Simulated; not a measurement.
Theory: DFT PBE, scalar-relativistic, plane waves, PAW. All cells share a 420 eV cutoff and Γ-centred k meshes spaced at most about 0.3 Å⁻¹ (about 0.25 or finer for metals, 2π included). No spin polarisation.

Temperature and zero-point effects are left out.

Compare these two cells of Sn2Bi2Te, each relaxed at this level.

A.

```yaml
crystal:
  lattice:
    - [-2.20111, 2.20111, 8.17630]
    - [2.20111, -2.20111, 8.17630]
    - [2.20111, 2.20111, -8.17630]
  atoms:
    - { symbol: Sn, position: [0.75000, 0.25000, 0.50000] }
    - { symbol: Sn, position: [0.25000, 0.75000, 0.50000] }
    - { symbol: Bi, position: [0.39913, 0.39913, 0.00000] }
    - { symbol: Bi, position: [0.60087, 0.60087, 0.00000] }
    - { symbol: Te, position: [0.00000, 0.00000, 0.00000] }
```

B.

```yaml
crystal:
  lattice:
    - [5.48434, 0.00000, 0.00000]
    - [-2.74217, 4.74957, 0.00000]
    - [0.00000, 0.00000, 8.88882]
  atoms:
    - { symbol: Sn, position: [0.00000, 0.00000, 0.18629] }
    - { symbol: Sn, position: [0.00000, 0.00000, 0.81371] }
    - { symbol: Bi, position: [0.33333, 0.66667, 0.00000] }
    - { symbol: Bi, position: [0.66667, 0.33333, 0.00000] }
    - { symbol: Te, position: [0.00000, 0.00000, 0.50000] }
```

Question: Which would you expect to be lower, and how large is the difference?

Answer: A is lower, by 214 meV/atom. A has space group I4/mmm (No. 139), 31.7 Å³/atom and no gap on its mesh; B has space group P6/mmm (No. 191), 46.3 Å³/atom and no gap. Counting Bi or Sn atoms around Te (for each partner element, those within 1.25 times its shortest distance or 1.15 times the sum of covalent radii, where it is the nearest in units of that sum or under 1.3; the shortest distance is added where it exceeds 1.18 times the sum of covalent radii), A has Te 8 from 3.5 Å and B has Te 2. The denser one is the lower, and pressure would at first widen the difference. Even the lower one lies +0.08 eV/atom against the reference forms of the elements (uncorrected), so neither is stable at this level. In A, around Sn lie 4 Sn at 3.11 Å and 4 Bi at 3.29 Å; Bi has 4 Sn at 3.29 Å, 1 Bi at 3.30 Å and 4 Te at 3.52 Å; Te is surrounded by 8 Bi at 3.52 Å. In B, Sn is surrounded by 1 Te at 2.79 Å, 1 Sn at 3.31 Å and 6 Bi at 3.57 Å; around Bi lie 3 Bi at 3.17 Å and 6 Sn at 3.57 Å; Te has 2 Sn at 2.79 Å. Both come from invented guesses. The lowest form computed isn't among them: it has space group P-3m1 (No. 164), 33.0 Å³/atom and lies 77 meV/atom below the best shown.

These runs have no spin–orbit coupling, which can matter for Bi and Te. Cells relaxed within their symmetry can be saddle points. Some structure types and database cells were kept out of the candidates from the start, so a known form may be missing.
